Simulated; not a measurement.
## How the functional changes ScAs (rocksalt start)

The compound was started in one structure type and brought to zero pressure at each level (plane-wave PAW code unnamed, Gaussian smearing of 0.05 eV, scalar-relativistic unless SOC, spin–orbit coupling, is named).

Whether the compound forms in this structure isn't claimed.

The cell at PBE (neighbours within 15 % of each site's shortest distance, so a longer bond may be listed from one end only): It takes space group Fm-3m (No. 225, cubic). The conventional cell has a = 5.484 Å, b = 5.484 Å, c = 5.484 Å, α = 90.00°, β = 90.00°, γ = 90.00°. Around Sc (site symmetry m-3m) lie 6 As at 2.74 Å. Around As (site symmetry m-3m) lie 6 Sc at 2.74 Å.

| level | cutoff (eV) | k-mesh | final group | a (Å) | V (Å³/atom) | gap (eV) | B0 (GPa) | E_f (eV/atom) |
| --- | --- | --- | --- | --- | --- | --- | --- | --- |
| PBE | 420 | 10×10×10 | Fm-3m | 5.484 | 20.61 | semimetal (overlap 1.4) | 85 | -1.38 |
| r²SCAN | 500 | 10×10×10 | Fm-3m | 5.476 | 20.52 | semimetal (overlap 1.2) | 91 | – |

Volumes against PBE: r²SCAN −0.4 %.

The PAW datasets were made for PBE. Semimetal marks a closed-shell electron count whose filled and empty bands touch or overlap (in eV, over the k-mesh); semilocal functionals overstate such overlaps, so the smaller ones may in fact be gaps. E_f is the formation energy from the elements run alike, at 0 K, without zero-point energy or dispersion between the molecules, chains or layers of the solid elements; it is good to about 0.01 eV/atom as a calculation.

All runs used the PAW datasets of the set soft_2.

Wall times with 2 atoms in the input, where recorded: PBE single point (8 runs), 1 to 9.1 s each on 2 threads of Arm Neoverse V1; r2SCAN single point (6 runs), 4.5 to 19 s each on 2 threads (processor not recorded). Each time covers all that its run computed. Some hosts were shared with other jobs. The program was a development build.
